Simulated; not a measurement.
## Cr₃Si₈Mo: rattling a relaxed structure

It was reached by relaxing an invented guess, and it needn't be the stable form of this composition.

Level of theory: DFT PBE, scalar-relativistic, plane waves, PAW. Settings: cutoff 420 eV, Γ-centred mesh 10×10×4 on the computed 12-atom cell, Gaussian smearing of 0.10 eV; no spin polarisation.

The cell below (12 atoms, space group Cmmm (No. 65)) is relaxed within its symmetry.

```xyz
12
Lattice="2.2088 -3.8181 0.0000 2.2088 3.8181 0.0000 0.0000 0.0000 8.8160" Properties=species:S:1:pos:R:3 pbc="T T T"
Cr    2.2088    0.0000    6.5888
Cr    0.0000    0.0000    4.4080
Cr    2.2088    0.0000    2.2272
Si    2.2088   -1.2483    0.0000
Si    2.2088    2.5622    6.5638
Si    2.2088   -1.2336    4.4080
Si    2.2088    2.5622    2.2522
Si    2.2088    1.2483    0.0000
Si    2.2088   -2.5622    6.5638
Si    2.2088    1.2336    4.4080
Si    2.2088   -2.5622    2.2522
Mo    0.0000    0.0000    0.0000
```

For the test it was strained at random (σ = 1.5 % a component), the atoms were moved at random (σ = 0.05 Å), and all was relaxed again on a coarse 6×6×4 mesh (in the run’s order of axes) with 0.20 eV smearing, with no symmetry imposed.

Trial moments died out on the coarse mesh, so the last step has no spin; another magnetic start might hold.

Question: Does it come back?

Answer: It returns, within 1 meV/atom of the unmoved cell on that mesh and with the same symmetry when read at 0.1 Å. So it is stable against the distortions that fit this cell and that this random move excites. Modes that don't fit the cell aren't tested.

Wall time of the runs with 12 atoms in the input, where recorded: PBE single point (2 runs), 6.3 to 14 s each; PBE cell relaxation (2 runs), 61 s to 2.2 min each. They ran on 4 threads of Arm Neoverse V1. Launch command: `dft run input.yaml --threads 4 --pin off --max-ram 8192MiB --backend cpu --events-out ev --progress --plain --runs-dir out`. This isn't a like-for-like benchmark. The hosts were shared, and the program was a development build.
